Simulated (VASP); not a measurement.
Wanted: the native input for a VASP 6.6.1 run.

- Task: relaxation of cell and atoms
- Functional: PBEsol
- Potentials or basis: VASP PAW PBE potentials, release 64 (Zn, Cd, Te)
- Cutoff: 600 eV
- k mesh: 4 × 4 × 4
- Occupations: gaussian, width 0.03 eV
- Spin: no spin polarisation
- Further INCAR settings: ALGO = Normal; EDIFF = 1e-07; IBRION = 2; EDIFFG = -0.005; NSW = 90; ISIF = 3

The structure of ZnCdTe2 lies in POSCAR:

```
ZnCdTe2                                 
1.0
   -6.2837263721      6.2837263721      0.0000000000
   -6.2892835021     -0.0055571301      6.2739480082
    0.0055571301      6.2892835021      6.2739480082
  Zn              Cd              Te            
     4     4     8
Direct
     0.0006302063090217    0.9993697936909781    0.9993697936909781
     0.5006302063090219    0.9993697936909781    0.9993697936909781
     0.0001244720906476    0.5016718364459609    0.9980792193727438
     0.5001244720906477    0.9980792193727438    0.5016718364459609
     0.0000165798326746    0.9973038302027355    0.5026630101319155
     0.5000165798326746    0.5026630101319155    0.9973038302027355
     0.9983807617719380    0.5016192382280620    0.5016192382280620
     0.4983807617719379    0.5016192382280620    0.5016192382280620
     0.8648751764161570    0.8851697269927961    0.3648674943660203
     0.3850876022250265    0.8851697269927961    0.3648674943660203
     0.8805098032015169    0.3800658770447755    0.3589145165521903
     0.8703753981530173    0.8699747011753866    0.8892745025185790
     0.3805098032015171    0.3589145165521903    0.3800658770447755
     0.3703753981530173    0.8892745025185790    0.8699747011753866
     0.8850876022250265    0.3648674943660203    0.8851697269927961
     0.3648751764161572    0.3648674943660203    0.8851697269927961
```

The cell was built by a generator and needn't be a form met in nature.

The input as run:

INCAR

```
SYSTEM = ZnCdTe2
ALGO = Normal ; EDIFF = 1E-7
EDIFFG = -0.005 ; ENCUT = 600
GGA = PS ; IBRION = 2
ISIF = 3 ; ISMEAR = 0
KPAR = 4 ; LASPH = .True.
LCHARG = .False. ; LREAL = .False.
LWAVE = .False. ; NELM = 80
NSW = 90 ; PREC = Accurate
SIGMA = 0.03
```

KPOINTS

```
k-points
0
Gamma
  4 4 4
  0 0 0
```

Potentials or basis: VASP PAW PBE potentials, release 64 (Zn, Cd, Te).

Run with:

```bash
$ cat potpaw_PBE.64/Zn/POTCAR potpaw_PBE.64/Cd/POTCAR potpaw_PBE.64/Te/POTCAR > POTCAR
$ mpirun -np 4 vasp_std > vasp.out
```

It gave:

```yaml
Energy_gained_by_relaxing: 0.0 meV/atom
Ionic_steps: 3
Pressure_after_relaxing: 0.0 GPa
Largest_force_after_relaxing: 0.005 eV/Å
Band_gap_on_the_k_mesh: 0.78 eV, direct
```

Caveat: the PAW data sets were made with another functional, which shifts forces and pressure a little; spin-orbit coupling is left out, which moves the levels of the heavy elements.

It took 9.2 min on 4 MPI ranks on Intel(R) Xeon(R) 6975P-C (Granite Rapids), on a shared host, peak memory 1.3 GiB a rank.
